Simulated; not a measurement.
Computed with an electronic-structure code, DFT PBE, scalar-relativistic, plane waves, PAW. Settings: cutoff 420 eV, Γ-centred meshes spaced at most about 0.3 Å⁻¹, and about 0.25 Å⁻¹ or finer for metals (2π included), Gaussian smearing. No spin polarisation.

Energies over the elements count from the elements' standard structures at the same level (N₂ as a molecule), with no fitted energy shifts.

Temperature and zero-point effects are left out. Only the structures computed here compete, so a lower one can exist.

A search for TiAl2N3 gave 4 distinct relaxed structures. Coordination counts N atoms around Al and Ti (those within 1.25 times the shortest such distance or 1.15 times the sum of covalent radii). Cells relaxed within their symmetry can be saddle points.

Task: Which structure of TiAl2N3 came out lowest?

Result: The one with Ti and Al ordered on rock salt sites, space group P-3m1 (No. 164), reached from: Ti and Al ordered on rock salt sites. It has a = 2.906 Å, c = 7.266 Å, 8.9 Å³/atom, no gap on the mesh. Ti has 6 N at 2.13 Å, 6 Ti at 2.91 Å and 6 Al at 2.97 Å; Al is surrounded by 6 N at 2.03–2.05 Å, 9 Al at 2.89–2.91 Å and 3 Ti at 2.97 Å; around N on a site of symmetry 3m lie 3 Al at 2.03 Å and 3 Ti at 2.13 Å; N on a site of symmetry -3m is surrounded by 6 Al at 2.05 Å. Its energy over the elements is −1.29 eV/atom. Whether it is stable depends on the other phases of the system, which aren't compared here. An observed structure of this formula, if there is one, may be missing.

```cif
data_structure
_symmetry_space_group_name_H-M 'P-3m1'
_symmetry_Int_Tables_number 164
_cell_length_a 2.9059
_cell_length_b 2.9059
_cell_length_c 7.2662
_cell_angle_alpha 90.000
_cell_angle_beta 90.000
_cell_angle_gamma 120.000
_cell_volume 53.14
loop_
_atom_site_label
_atom_site_type_symbol
_atom_site_symmetry_multiplicity
_atom_site_Wyckoff_symbol
_atom_site_fract_x
_atom_site_fract_y
_atom_site_fract_z
_atom_site_occupancy
Ti1 Ti 1 b 0.00000 0.00000 0.50000 1
Al1 Al 2 d 0.66667 0.33333 0.83784 1
N1 N 2 d 0.33333 0.66667 0.68133 1
N2 N 1 a 0.00000 0.00000 0.00000 1
```

Task: How much higher is the P3m1 structure with 11.2 Å³/atom and coordination Ti 4, Al 4 (reached from: Ti and Al ordered on zinc blende sites)?

Result: 21 meV/atom. It has no gap on its mesh.

Task: How much higher is the I4/mmm structure with 8.9 Å³/atom and coordination Ti 6, Al 6 (reached from: Ti and Al ordered on rock salt sites)?

Result: 42 meV/atom. It has no gap on its mesh.

Some structure types and database cells were kept out of the candidates from the start, so a known form may be missing.
